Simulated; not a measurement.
**What relativity does to BaAu2**

```
CELL_PARAMETERS angstrom
4.87351 0.00000 0.00000
-2.43675 4.22058 0.00000
0.00000 0.00000 4.25219
ATOMIC_POSITIONS crystal
Ba 0.00000 0.00000 0.00000
Au 0.33333 0.66667 0.50000
Au 0.66667 0.33333 0.50000
```

The cell comes from a relaxation on PAW files under the same functional, begun from a database entry that needn't be the ground state.

All-electron LAPW under PBE, with a Γ-centred 9×9×9 k mesh, Fermi–Dirac smearing of 0.05 eV, no spin polarisation. The basis error target is 0.5 meV/atom. The same cell is solved at each level of relativity (Schrödinger's equation, the scalar-relativistic one, Dirac's), and each level may then relax the cell.

The elements are taken as Au fcc, Ba bcc, each relaxed on PAW files under the same functional and computed by the same method as the compound; zero-point and thermal terms are left out. Formation energies keep the scalar-relativistic cells of compound and elements, so at the other levels neither side is at rest.

```
                   level  P at the cell (GPa)  gap (eV)  ΔE(formation) at the fixed cells (eV/atom)  relaxed V (Å³/atom)
     scalar-relativistic                 0.00      0.00                                           ?                29.15
        non-relativistic                 7.87      0.00                                      -0.332                34.10
with spin–orbit coupling                -0.52      0.00                                           ?                    –
```

Task: Fill in "ΔE(formation) at the fixed cells (eV/atom)" for the row "scalar-relativistic".

Result: -0.762.

Task: What belongs in the row "with spin–orbit coupling", column "ΔE(formation) at the fixed cells (eV/atom)"?

Result: -0.741.

Task: Does scalar relativity shrink or swell this crystal?

Result: It shrinks it by 14.5 % in volume against the non-relativistic cell.

Task: How do the Löwdin populations move when relativity is switched off?

Result: Ba 6s 0.78 → 0.85, Au 6s 1.54 → 1.42, Au 5d 9.86 → 9.92 electrons an atom. The projections hold only the shells that the free atoms fill, so charge of other character is partly counted to these shells and partly left out.

Time and hardware: 5 timed runs behind this (inputs of 3 atoms) took 87 s to 13 min of wall time each (median 1.7 min), on one thread of Intel Xeon at 2.8 GHz (Skylake/Cascade Lake). Launch command: `dft run input.yaml --threads 1 --pin off --max-ram 3072MiB --backend cpu --events-out ev --progress --plain --runs-dir out`. The hosts were shared, and the program was a development build.
